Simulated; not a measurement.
Relaxed sheet of Nb$_{2}$CS$_{2}$ (a trial structure of the M2XT2 hcp type):

```
Nb C S
1.0
     3.20594    0.00000    0.00000
    -1.60297    2.77643    0.00000
     0.00000    0.00000   36.06217
Nb C S
2 1 2
Direct
  0.33333 0.66667 0.50568
  0.66667 0.33333 0.43714
  0.00000 0.00000 0.47141
  0.00000 0.00000 0.55176
  0.00000 0.00000 0.39106
```

These are results of DFT PBE+D3(BJ), scalar-relativistic, plane waves, PAW, not measurements. Cutoff 420 eV; k points 12×12×1 on the computed 5-atom cell (Γ-centred); Gaussian smearing, width 0.10 eV; no spin polarisation. No periodic images along c.

Atoms relax at each strain; stress is positive in compression. Unstrained: gap none (metal or semimetal), thickness 5.795 Å.

Question: Which strain in the plane gives ΔE (meV/cell) = 296.0, σxx (N/m) = 14.58, σyy (N/m) = 14.58?

Answer: Biaxial strain of -4 %. Stress that grows in proportion gives ΔE = ½σεA, with A = 8.90 Å² unstrained and both stresses added, so ε is about -3.7 %; positive stress means squeezing. The gap is then none (metal or semimetal).

Wall-clock times with 5 atoms in the input, where recorded: PBE+D3(BJ) relaxation (5 runs), 46 to 51 s each; PBE+D3(BJ) cell relaxation, 59 s. They ran on one thread (processor not recorded). Each time covers all that its run computed. The program was a development build.
